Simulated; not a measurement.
Method: r2SCAN, no spin polarisation; PAW, plane waves to 500 eV, 7×4×7 Γ-centred mesh, fermi-dirac occupations (width 0.1 eV), atoms fixed.

Computed maps in the lattice plane spanned by a (left to right, 3.82 Å, 12 points from zero) and c (bottom to top, 7.21 Å, 22 points from zero), 75° apart, at height 0.000 along b. The fields are smooth PAW ones with compensation charges, not the true ones near nuclei.

Valence density. Digits on a logarithmic scale: 0 up to 0.03 e/Å³, each further digit a factor of 1.6, 9 from 1.3 e/Å³ up:
```
999654444589
998655555568
666566777665
545567999865
544568999976
544568999997
543457999997
543456799986
543345677776
443344556655
444444444444
455665544334
567777654334
568999765434
579999975434
579999986544
567999986544
556899976554
656677766566
986555555689
998544445699
999644444699
```

ELF. Ten even steps from '0' (0.00) to '9' (0.95):
```
985013442027
552036666312
111266556651
212565433565
422564100256
522454100045
531355300035
521245532345
421125554455
321112455554
223332223332
345555421112
455445552112
554323554212
553000355313
554000145422
465200146522
256533456521
115665566211
521366663025
972024431058
995012221059
```

The cell is Cr$_{3}$Te$_{4}$. Which atoms lie within 0.2 Å of this plane, and where (fractions of a and c)?

Cr at (0.00, 0.00), Te at (0.36, 0.27), Te at (0.64, 0.73). The whole cell:
```
Cr Te
1.0
     0.00000    3.81633    0.00000
     6.33903    0.00000    0.00000
    -3.00527    1.90816   -6.27231
Cr Te
3 4
Direct
  0.00000 0.00000 0.00000
  0.26300 0.72500 0.47400
  0.73700 0.27500 0.52600
  0.36350 0.99150 0.27300
  0.63650 0.00850 0.72700
  0.87600 0.44400 0.24800
  0.12400 0.55600 0.75200
```

Origin: a known structure type with other elements, at an estimated volume, so it need not be a known compound. Caveats: no spin polarisation, so a magnetic state may lie lower.

The run behind this (7 atoms in its input) took 2.2 min (wall time) on one thread (processor not recorded). The program was a development build.
